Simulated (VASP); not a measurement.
A run of VASP 6.6.1 is set up as follows.

POSCAR

```
InGaN2
1.0
    3.3400057005      0.0000000000      0.0000000000
    0.0000000000      3.3400057005      0.0000000000
    0.0000000000      0.0000000000      4.7227778088
Ga N In
1 2 1
Direct
    0.0000000000      0.0000000000      0.0000000000
    0.0000000000      0.5000000000      0.2193838989
    0.5000000000      0.0000000000      0.7806161011
    0.5000000000      0.5000000000      0.5000000000
```

Contents of INCAR.step1:

```
  PREC = Accurate
  ENCUT = 520
  ISMEAR = 0
  SIGMA = 0.01
  LREAL = F
  LASPH = T
  NELM = 100
  NBANDS = 26
  GGA = PE
  ALGO = Normal
  EDIFF = 1E-4
  LWAVE = T
  LCHARG = F
```

The input INCAR.step2:

```
  PREC = Accurate
  ENCUT = 520
  EDIFF = 1E-6
  ISMEAR = 0
  SIGMA = 0.01
  LREAL = F
  LASPH = T
  NELM = 100
  ALGO = Normal
  ISIF = 2
  LWAVE = F
  LCHARG = F
  METAGGA = R2SCAN
  LMIXTAU = T
  NBANDS = 26
  ISTART = 1
```

File KPOINTS:

```
regular mesh
0
Gamma
  8 8 6
```

Potentials or basis: VASP PAW PBE potentials, release 64 (Ga_d, N, In_d).

Command:

```bash
$ cat potpaw_PBE.64/Ga_d/POTCAR potpaw_PBE.64/N/POTCAR potpaw_PBE.64/In_d/POTCAR > POTCAR
$ cp INCAR.step1 INCAR
$ mpirun -np 1 vasp_std > vasp.out
$ cp INCAR.step2 INCAR
$ mpirun -np 1 vasp_std > vasp.out
```

Problem. Predict the pressure.

Solution. 3.1 GPa.

Problem. What does it give for the largest force?

Solution. 0.023 eV/Å.

Problem. Predict the band gap on the k mesh.

Solution. 0.74 eV, direct.

Forces on the atoms (eV/Å):
```
Ga   0.000  0.000  0.000
N    0.000  0.000  0.023
N    0.000  0.000 -0.023
In   0.000  0.000  0.000
```

Caveat: the PAW data sets were made with another functional, which shifts forces and pressure a little; spin-orbit coupling is left out, which moves the levels of the heavy elements.

Time and hardware: the r2SCAN single point behind this (4 atoms in its input) took 2.4 min of wall time on one MPI rank of Intel Xeon 6975P-C (Granite Rapids). The host was shared with other jobs, which can slow a run.
